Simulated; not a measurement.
Computed with an electronic-structure code, DFT PBE, scalar-relativistic, plane waves, PAW. All cells share a 420 eV cutoff and Γ-centred k meshes spaced about 0.3 Å⁻¹ or finer (0.25 for metals, 2π included). No spin polarisation.

These are static total energies at zero pressure.

Compare these two cells of Zn₄O, each relaxed at this level.

A.

```
Zn O
1.0
     3.03970    0.00000    0.00000
    -1.51985    2.63246    0.00000
     0.00000    0.00000    9.03705
Zn O
4 1
Direct
  0.00000 0.00000 0.01879
  0.33333 0.66667 0.69995
  0.66667 0.33333 0.46340
  0.33333 0.66667 0.23631
  0.00000 0.00000 0.80607
```

B.

```
Zn O
1.0
     1.49103    0.86085    8.81478
    -1.49103    0.86085    8.81478
     0.00000   -1.72169    8.81478
Zn O
4 1
Cartesian
  0.0000 0.0000 10.1349
  0.0000 0.0000 21.0054
  0.0000 0.0000 5.4390
  0.0000 0.0000 16.3095
  0.0000 0.0000 0.0000
```

Question: Which is lower in energy, and by how much?

Answer: A is lower, by 14 meV/atom. A has space group P3m1 (No. 156), 14.5 Å³/atom and no gap on its mesh; B has space group R-3m (No. 166), 13.6 Å³/atom and no gap. Counting Zn atoms around O (those within 1.25 times the shortest such distance or 1.15 times the sum of covalent radii, 1.27 where that leaves under three), A has O 4 and B has O 6. The lower one is the more open, so pressure narrows the difference. Both come from trial cells of a structure search.

For metals, differences of a few meV/atom aren't resolved. Trial moments fell under 0.15 μB along the way in P3m1 and R-3m; another start might hold them. With atoms moved at random, A came back. B had no clear such test and can be a saddle point.

Wall times, where recorded: PBE single point (4 runs, 5 atoms), 7.1 to 8.9 s each on one thread; PBE cell relaxation (2 runs, 5 atoms), 72 s to 1.8 min each on one thread; PBE phonon run, 8.4 min on 3 threads. They ran on Intel Xeon 6975P-C (Granite Rapids). Launch command of the longest: `dft run input.yaml --threads 3 --pin off --max-ram 7680MiB --backend cpu --events-out ev --progress --plain --runs-dir out`. This isn't a like-for-like benchmark. The hosts were shared with other jobs. The program was a development build.
